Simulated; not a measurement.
These are results of an electronic-structure code, DFT PBE, scalar-relativistic, plane waves, PAW, not measurements. All cells share a 420 eV cutoff and Γ-centred k meshes spaced at most about 0.3 Å⁻¹ (about 0.25 or finer for metals, 2π included). Spin is collinear in cells that carry moments; the others ran without spin or lost their moments.

All energies are static (0 K, no zero-point motion).

Two relaxed structures of TiCuF4:

1. (no moments)

```xyz
6
Lattice="5.3275 0.0000 0.0000 0.0000 5.3275 0.0000 0.0000 0.0000 2.9754" Properties=species:S:1:pos:R:3 pbc="T T T"
Ti    2.6637    2.6637    0.0000
Cu    0.0000    0.0000    0.0000
F     1.4091    1.4091    2.3570
F     3.9183    3.9183    2.3570
F     1.4091    3.9183    0.6184
F     3.9183    1.4091    0.6184
```

2. (parallel moments up to 0.7 μB)

```xyz
6
Lattice="3.3663 -3.6994 0.0000 3.3663 3.6994 0.0000 0.0000 0.0000 3.2470" Properties=species:S:1:pos:R:3 pbc="T T T"
Ti    0.0000    0.0000    0.0000
Cu    3.3663    0.0000    1.6235
F     3.3663    2.4363    1.6235
F     3.3663   -2.4363    1.6235
F     1.9328    0.0000    0.0000
F     4.7997    0.0000    0.0000
```

Problem. Which is lower in energy, and by how much?

Solution. Cell 2 is lower, by 66 meV/atom. Cell 1 has space group P-42m (No. 111), 14.1 Å³/atom and no gap on its mesh; cell 2 has Ti and Cu ordered on rutile sites, space group Cmmm (No. 65), 13.5 Å³/atom and a gap of 0.38 eV. Counting F atoms around Cu and Ti (those within 1.25 times the shortest such distance or 1.15 times the sum of covalent radii; a plus sign parts nearer from farther groups), cell 1 has Ti 4, Cu 4 and cell 2 has Ti 6, Cu 4+2. Their magnetic states differ too, which can make part of the margin. The denser one is the lower, and pressure would at first widen the difference. In cell 1, Ti has 4 F at 1.88 Å; Cu is surrounded by 4 F at 2.09 Å; F is surrounded by 1 Ti at 1.88 Å and 1 Cu at 2.09 Å. In cell 2, Ti is surrounded by 2 F at 1.93 Å and 4 F at 2.06 Å; Cu has 4 F at 2.17 Å and 2 F at 2.44 Å; F on a site of symmetry m2m is surrounded by 2 Ti at 2.06 Å and 1 Cu at 2.44 Å; 1 more site not described. Both come from invented guesses.

Kohn–Sham gaps at this level usually fall short of measured ones. In such compounds of Cu and Ti a zero gap at this level may well be an artefact, since no Hubbard U is applied. Another magnetic order may lie lower. Cells relaxed within their symmetry can be saddle points.
